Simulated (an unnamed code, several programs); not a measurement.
BaTe in the zincblende structure, relaxed with r2SCAN in the unnamed code (plane waves, PAW): it is cubic, F-43m (No. 216); a = 7.828 Å in the conventional setting, 59.97 Å³ an atom. Ba is surrounded by 4 Te at 3.39 Å; Te is surrounded by 4 Ba at 3.39 Å. The cell was then scaled with its shape and fractional coordinates held. Computed, not measured; no magnetism was allowed, and whether the structure is a known phase isn't checked.

```
V (Å³/atom)  E (meV/atom)
     56.369         13.96
     59.967          0.00
     61.766          3.42
     63.565         12.48
```

Question: Pass a cubic E = c₀ + c₁u + c₂u² + c₃u³, with u = V − 60.417 Å³, through these points.

Answer: c₀ = 0.27, c₁ = +1.056, c₂ = 0.984, c₃ = -0.0278 (meV and Å³).

Question: Where is the minimum, and what bulk modulus follows?

Answer: dE/du = 0 at u = -0.525, so V₀ = 59.89 Å³. B = V₀ d²E/dV² = 59.89 × (2c₂ + 6c₃u) = 59.89 × 2.055 = 123 meV/Å³, and 1 meV/Å³ is 0.16022 GPa: 20 GPa. A third-order Birch-Murnaghan fit to all five points gives 59.89 Å³ and 20 GPa.

Question: Predict the energy and the pressure at the withheld volume, 58.168 Å³.

Answer: With u = -2.249: E ≈ 3.19 meV and P = −dE/dV ≈ +0.61 GPa. The run gives 3.16 meV and, from its stress, +0.60 GPa.

Time and hardware: 5 of the runs behind this (r2SCAN single point; inputs of 2 atoms) needed 4.4 to 4.6 s of wall time each (median 4.5 s), on 2 threads of Arm Neoverse V1. Launch command: `dft run input.yaml --threads 2 --pin off --max-ram 2764MiB --backend cpu --events-out ev --progress --plain --runs-dir out`. The hosts were shared, and the unnamed code was a development build.
